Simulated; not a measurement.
A crystal relaxed with r2SCAN has space group Pmm2 (No. 25) and a = 3.340 Å, b = 6.795 Å, c = 4.825 Å.

```json
{"atom": "B", "site": "2g", "x": "0.0000", "y": "0.7682", "z": "0.9994"}
{"atom": "P", "site": "2h", "x": "0.5000", "y": "0.7789", "z": "0.2310"}
{"atom": "B", "site": "1c", "x": "0.5000", "y": "0.0000", "z": "0.4936"}
{"atom": "P", "site": "1a", "x": "0.0000", "y": "0.0000", "z": "0.7320"}
{"atom": "Xx", "site": "1d", "x": "0.5000", "y": "0.5000", "z": "0.4996"}
{"atom": "P", "site": "1b", "x": "0.0000", "y": "0.5000", "z": "0.8140"}
```

r2SCAN gives an indirect gap of 0.66 eV, from Γ to Γ–Z (0.16 of the way from Γ); the least direct gap is 0.67 eV at Γ. Least and direct gap differ so little that the kind isn't settled. With HSE06 the valence top lies at Γ and the conduction bottom at Γ–Z (0.16 of the way from Γ), 1.18 eV higher; the smallest vertical gap, at Γ, is 1.19 eV. Least and direct gap differ so little that the kind isn't settled. A second conduction valley, at X, lies only 21 meV higher, so their order isn't settled. With PBE0 the valence top lies at Γ and the conduction bottom at Γ–Z (0.16 of the way from Γ), 1.89 eV higher; the smallest vertical gap, at Γ, is 1.90 eV. Least and direct gap differ so little that the kind isn't settled. A second conduction valley, at X, lies only 7 meV higher, so their order isn't settled. Meshes: r2SCAN 8×4×6, HSE06 4×2×4, PBE0 4×2×4. r2SCAN's ε∞ is 9.2, 9.3 and 9.0 along x, y and z.

Q: Which element is Xx?
A. In
B. Tl
C. Ga
D. Al

A: D. Xx is Al: AlB₃P₄ as one 8-atom ordering (Pmm2) on the zincblende lattice. B has 4 P at 2.01–2.04 Å; P has 3 B at 1.97–2.01 Å and 1 Al at 2.30 Å; B has 4 P at 1.97–2.03 Å; P has 4 B at 2.03–2.04 Å; Al has 4 P at 2.26–2.30 Å; P has 2 B at 2.03 Å and 2 Al at 2.26 Å.

The cell comes from a prototype generator: it can be a known phase or a hypothetical one. Spin polarisation is off.

Where an edge lies off the special points, it is a point of the mesh or the k point where a search put PBE's edge or least direct gap, reused for the other functionals, whose own edges may lie a little apart.

The meshes of the hybrids are coarse, so their gaps aren't converged to the digits shown.

Time and hardware: 7 timed runs behind this (inputs of 8 atoms) needed 7.5 s to 1.8 min of wall time each (median 39 s), on 4 threads of Arm Neoverse V2. Among them: PBE band structure, 7.5 s; r2SCAN single point, 11 s; PBE relaxation, 31 s; r2SCAN relaxation, 39 s; HSE06 single point, 43 s; PBE0 single point, 46 s. Launch command: `dft run input.yaml --threads 4 --pin off --max-ram 6451MiB --backend cpu --events-out ev --progress --plain --runs-dir out`. This isn't a like-for-like benchmark. The hosts were shared, so the times are rough. The program was a development build.
